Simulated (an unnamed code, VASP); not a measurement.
# AlCu: VASP beside the unnamed code

```
Al Cu
1.0
     0.00000    2.23420    2.25677
     2.23420    0.00000    2.25677
     2.23420    2.23420    0.00000
Al Cu
1 1
Direct
  0.75000 0.75000 0.75000
  0.00000 0.00000 0.00000
```

Change from the starting cell: strain = -0.01.

Alike in both runs: task single point; functional PBE; k mesh 10 × 10 × 10; occupations fermi-dirac, width 0.05 eV; no spin polarisation.

|  | VASP | unnamed code |
| --- | --- | --- |
| version | VASP 6.6.1 | unnamed code |
| potentials or method | VASP PAW PBE potentials, release 64 (Al, Cu) | unnamed-code PAW |
| plane-wave cutoff (eV) | 520 | 420 |
| valence electrons in the cell | 14 | 22 |

The unnamed code gave:

* gap on the k mesh at the Fermi level (eV): none
* pressure (GPa): 123.2
* largest component of the traceless stress (GPa): 2.55

Q: What did VASP give for the same quantities?

A: gap on the k mesh at the Fermi level (eV): none; pressure (GPa): 123.0; largest component of the traceless stress (GPa): 2.60.

A gap of «none» marks a metal or a gap that the smearing closes. With one functional, cell and mesh, what is left measures potentials, basis and numerics. The two sets of potentials don't hold the same shells in valence.

Caveats: the cell as given lies far from equilibrium.

Run times:

|  | VASP | unnamed code |
| --- | --- | --- |
| wall time | not given | 2 s |
| run on | 1 core | 2 threads |
| processor | Intel Xeon 6975P-C (Granite Rapids) | Arm Neoverse V2 |
| launch command | `mpirun -np 1 vasp_std > vasp.out` | `dft run input.yaml --threads 2 --pin off --max-ram 5632MiB --backend cpu --events-out ev --progress --plain --runs-dir out` |

Each time is that of a single run on a host shared with other jobs, which can slow it. A run may also have computed things that aren't shown. The unnamed code was a development build. These times show the scale of the cost.
